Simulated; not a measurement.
A relaxed cell of Cd3HgS4 is given with its symmetry left out. The cell was found from a structure generator's guess, not taken from experiment.

The calculation used DFT PBE, scalar-relativistic, plane waves, PAW. Cutoff 420 eV, Γ-centred mesh, Gaussian smearing, no spin polarisation.

```xyz
8
Lattice="-2.9710 2.9710 5.9427 2.9710 -2.9710 5.9427 2.9710 2.9710 -5.9427" Properties=species:S:1:pos:R:3 pbc="T T T"
Cd    0.0000    0.0000    0.0000
Cd    2.9710    0.0000    2.9713
Cd    0.0000    2.9710    2.9713
Hg    0.0000    0.0000    5.9427
S     1.4977    1.4977    7.4395
S     1.4733    1.4733    1.4969
S     1.4977   -1.4977    4.4458
S    -1.4977    1.4977    4.4458
```

The zero of energy is the elements' standard structures at the same level; no fitted shifts are applied. The references include crystalline Hg.

Question: Find its symmetry and describe it.

Answer: I-42m (No. 121), with Cd and Hg ordered on zinc blende sites. Conventional cell: a = 5.942 Å, c = 11.885 Å. Cd on a site of symmetry -42m has 4 S at 2.57 Å; Cd on a site of symmetry -4 is surrounded by 4 S at 2.57 Å; Hg is surrounded by 4 S at 2.59 Å; S is surrounded by 3 Cd at 2.57 Å and 1 Hg at 2.59 Å.

Question: How far does it lie from the elements in energy?

Answer: −0.530 eV/atom. A negative formation energy is needed for stability but isn't enough: competing phases decide.

Question: Is it a metal?

Answer: No, the gap on the 6×6×6 mesh is 0.63 eV.

The last run used a 6×6×6 mesh for its 8-atom cell and Gaussian smearing of 0.02 eV. These runs have no spin–orbit coupling, which can matter for Hg. Kohn–Sham gaps at this level usually fall short of measured ones. The missing spin–orbit coupling can work the other way here. The reference form of S is held partly by dispersion forces, which this level lacks. A structure relaxed within its symmetry needn't be a true minimum.

Wall-clock times with 8 atoms in the input, where recorded: PBE single point, 14 s; PBE cell relaxation (2 runs), 42 s to 1.8 min each. They ran on one thread of Intel Xeon Platinum 8259CL (Skylake/Cascade Lake). Launch command: `dft run input.yaml --threads 1 --pin off --max-ram 2560MiB --backend cpu --events-out ev --progress --plain --runs-dir out`. The times give a sense of scale, and aren't a controlled comparison. The hosts were shared, and the program was a development build.
